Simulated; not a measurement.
Method: DFT PBE, scalar-relativistic, plane waves, PAW. Settings: cutoff 420 eV, Γ-centred meshes spaced at most about 0.3 Å⁻¹, and about 0.25 Å⁻¹ or finer for metals (2π included), Gaussian smearing. No spin polarisation.

All energies are static (0 K, no zero-point motion).

Problem. Which of these relaxed structures of BeHg is the lowest in energy?
A.

Space group P6/mmm (No. 191). a = 5.045 Å, b = 5.045 Å, c = 4.427 Å, α = 90.00°, β = 90.00°, γ = 120.00°
```tsv
atom	site	symmetry	x	y	z
Be	3f	mmm	0.5000	0.0000	0.0000
Hg	1a	6/mmm	0.0000	0.0000	0.0000
Hg	2d	-6m2	0.3333	0.6667	0.5000
```

B.

Space group R-3m:H (No. 166). a = 3.154 Å, b = 3.154 Å, c = 11.343 Å, α = 90.00°, β = 90.00°, γ = 120.00°
```tsv
atom	site	symmetry	x	y	z
Be	3a	-3m	0.0000	0.0000	0.0000
Hg	3b	-3m	0.6667	0.3333	0.8333
```

Solution. A. The other, B, lies 287 meV/atom higher. Forms: A CoSn type, P6/mmm; B CuPt (L1_1) type, R-3m. Counting all near atoms (those within 1.25 times the shortest distance at each site; a plus sign parts nearer from farther groups; a slash parts the counts of unlike sites): A has Be 10, Hg 6/9; B has Be 6+6, Hg 6+6. Both come from invented guesses. Even the lowest of the cells shown lies +0.27 eV/atom against the elements.

Spin–orbit coupling, which can matter for Hg, is left out. Cells relaxed within their symmetry can be saddle points. Some types were kept out of the candidates beforehand, so the set may lack a known form.
